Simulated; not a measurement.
Theory: DFT PBE, scalar-relativistic, plane waves, PAW. All cells share a 420 eV cutoff and Γ-centred k meshes spaced at most about 0.3 Å⁻¹ (about 0.25 or finer for metals, 2π included). No spin polarisation.

Temperature and zero-point effects are left out.

Question: Which of these relaxed structures of Sn4P is the lowest in energy?
A.

```
Sn P
1.0
    -4.17461    4.17461    1.83694
     4.17461   -4.17461    1.83694
     4.17461    4.17461   -1.83694
Sn P
4 1
Direct
  0.76789 0.55762 0.32551
  0.55762 0.23211 0.78973
  0.44238 0.76789 0.21027
  0.23211 0.44238 0.67449
  0.00000 0.00000 0.00000
```

B.

```
Sn P
1.0
    -2.78639    2.78639    4.32504
     2.78639   -2.78639    4.32504
     2.78639    2.78639   -4.32504
Sn P
4 1
Direct
  0.50000 0.00000 0.50000
  0.00000 0.50000 0.50000
  0.31009 0.31009 0.00000
  0.68991 0.68991 0.00000
  0.00000 0.00000 0.00000
```

C.

```
Sn P
1.0
    -2.24052    2.24052    6.97930
     2.24052   -2.24052    6.97930
     2.24052    2.24052   -6.97930
Sn P
4 1
Direct
  0.63663 0.13663 0.50000
  0.13663 0.63663 0.50000
  0.36337 0.86337 0.50000
  0.86337 0.36337 0.50000
  0.50000 0.50000 0.00000
```

D.

```
Sn P
1.0
     4.20307    0.00000    0.00000
    -2.10154    3.63997    0.00000
     0.00000    0.00000   18.27513
Sn P
8 2
Direct
  0.33333 0.66667 0.12754
  0.66667 0.33333 0.87245
  0.33333 0.66667 0.75521
  0.00000 0.00000 0.65635
  0.33333 0.66667 0.44451
  0.66667 0.33333 0.55549
  0.66667 0.33333 0.24479
  0.00000 0.00000 0.34365
  0.00000 0.00000 0.05967
  0.00000 0.00000 0.94033
```

Answer: D. The next of these, A, lies 44 meV/atom higher. Forms: D P-3m1; A I4/m; B I4/mmm; C I4/mmm. Counting Sn atoms around P (those within 1.25 times the shortest such distance or 1.15 times the sum of covalent radii; the shortest distance is added where it exceeds 1.18 times the sum of covalent radii): D has P 3; A has P 8 from 2.9 Å; B has P 6; C has P 8 from 2.9 Å. D holds P–P pairs (shortest 2.18 Å) (bonds between like non-metal atoms; other contacts aren't counted). All come from invented guesses. The lowest form computed isn't among them: it has space group P-3m1 (No. 164), 26.9 Å³/atom and lies 12 meV/atom below the best shown. Even the lowest of the cells shown lies +0.06 eV/atom against the elements.

For metals, differences of a few meV/atom aren't resolved. Cells relaxed within their symmetry can be saddle points. Some structure types and database cells were kept out of the candidates from the start, so a known form may be missing.
